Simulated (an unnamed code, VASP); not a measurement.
Two plane-wave programs on Fe

```xyz
2
Lattice="0.0000 2.3781 2.3781 2.3781 0.0000 2.3781 2.3781 2.3781 0.0000" Properties=species:S:1:pos:R:3 pbc="T T T"
Fe    0.5945    0.5945    0.5945
Fe    4.1617    4.1617    4.1617
```

Alike in both runs: functional LDA; k mesh 11 × 11 × 11; occupations fermi-dirac, width 0.1 eV; no spin polarisation.

The unnamed code relaxed the structure, and its values are those at the end. VASP's run is a single point on that final structure, the one shown.

|  | VASP | unnamed code |
| --- | --- | --- |
| version | VASP 6.6.1 | unnamed code |
| potentials or method | VASP PAW LDA potentials, release 64 (Fe) | plane waves (420 eV) with PAW, scalar-relativistic |
| plane-wave cutoff (eV) | 520 | 420 |
| valence electrons in the cell | 16 | 32 |

|  | VASP | unnamed code | unnamed code less VASP |
| --- | --- | --- | --- |
| pressure (GPa) | -2.1 | 0.0 | +2.11 |

The two sets of potentials don't hold the same shells in valence. The unnamed code warned: «pseudo_functional_mismatch».

Caveats: the run has no spin polarisation. Spin polarisation is off, so any magnetic state and its effect on volume and gap are missing.

Cost of the runs:

- unnamed code: 5 s of wall time on 2 threads of an Arm Neoverse V1.

Each run was timed once on a host shared with other jobs, which can slow it. The unnamed code's time covers its whole relaxation, of 5 steps. The unnamed code was a development build.
